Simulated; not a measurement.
Rocksalt alloy of PbTe and SnTe (2 of 32 Pb sites exchanged), 64 atoms

PAW, plane waves. PBEsol relaxation of volume and atoms (shape held) at the single k point (¼, ¼, ¼) without its symmetry partners; single points on the relaxed atoms at the Γ point alone, onto which points of the small cell's zone fold. Arrangement: quasirandom. No spin–orbit coupling unless named.

Relaxed structure:

```
CELL_PARAMETERS angstrom
12.87096 0.00000 0.00000
0.00000 12.87096 0.00000
0.00000 0.00000 12.87096
ATOMIC_POSITIONS crystal
Te 0.25001 0.00006 0.00026
Te 0.25029 0.99975 0.50026
Te 0.25003 0.50005 0.00034
Te 0.24995 0.50006 0.50031
Te 0.75002 0.99952 0.00056
Te 0.75028 0.99687 0.50048
Te 0.74998 0.49972 0.00044
Te 0.74989 0.50295 0.50033
Te 0.00017 0.24984 0.00025
Te 0.00008 0.25014 0.50028
Te 0.99978 0.74981 0.00063
Te 0.99724 0.75014 0.50042
Te 0.50017 0.24959 0.00029
Te 0.50031 0.24982 0.50006
Te 0.49996 0.74954 0.00317
Te 0.50319 0.74981 0.49714
Te 0.00025 0.99982 0.25025
Te 0.00023 0.00009 0.75018
Te 0.00009 0.50006 0.25019
Te 0.00023 0.50011 0.75017
Te 0.50027 0.99679 0.25035
Te 0.50023 0.99986 0.75025
Te 0.50012 0.50284 0.25007
Te 0.50029 0.50007 0.75004
Te 0.25036 0.24983 0.25017
Te 0.25027 0.25014 0.75021
Te 0.25303 0.74980 0.25011
Te 0.25044 0.75017 0.74990
Te 0.75017 0.24977 0.25031
Te 0.75031 0.25012 0.75013
Te 0.74698 0.74978 0.25337
Te 0.75022 0.75014 0.74748
Pb 0.99968 0.99958 0.00003
Pb 0.99988 0.99986 0.49990
Pb 0.99989 0.49968 0.00009
Pb 0.99972 0.50026 0.50008
Pb 0.49974 0.99933 0.00017
Pb 0.50006 0.99937 0.49986
Pb 0.49995 0.49966 0.00022
Pb 0.50001 0.49998 0.49998
Pb 0.25001 0.24994 0.00027
Pb 0.25001 0.24993 0.50020
Pb 0.24989 0.75008 0.00020
Pb 0.25005 0.74992 0.49986
Pb 0.74994 0.24948 0.00000
Pb 0.75002 0.24966 0.49999
Pb 0.74945 0.74952 0.00004
Pb 0.25021 0.99978 0.25019
Pb 0.25016 0.00023 0.75025
Pb 0.25029 0.50009 0.25061
Pb 0.25038 0.50027 0.75053
Pb 0.74989 0.99934 0.25036
Pb 0.75001 0.99995 0.75012
Pb 0.75005 0.50008 0.25042
Pb 0.75033 0.50030 0.75013
Pb 0.00012 0.24981 0.25021
Pb 0.00033 0.25009 0.75016
Pb 0.99969 0.74986 0.25053
Pb 0.00005 0.75004 0.75020
Pb 0.50019 0.24973 0.25018
Pb 0.50028 0.24996 0.75014
Pb 0.50039 0.75003 0.75001
Sn 0.74978 0.74973 0.49975
Sn 0.50008 0.74979 0.25037
```

(1) What are the mean bond lengths by pair (pairs within 1.2 times the sum of covalent radii, less contacts 15 % beyond the pair's median; cation–cation pairs of compounds aside; long ionic contacts are cut short by that bound)?

(2) What gap lies between the top filled and the lowest empty level in the single points?

Answers

(1) Pb–Te 3.220 ± 0.010 Å (standard deviation, 180 bonds); Sn–Te 3.179 ± 0.004 Å (standard deviation, 12 bonds).

(2) HSE06 0.98 eV (54 s on NVIDIA GB200); r²SCAN 0.82 eV (5.6 s on NVIDIA GB200).
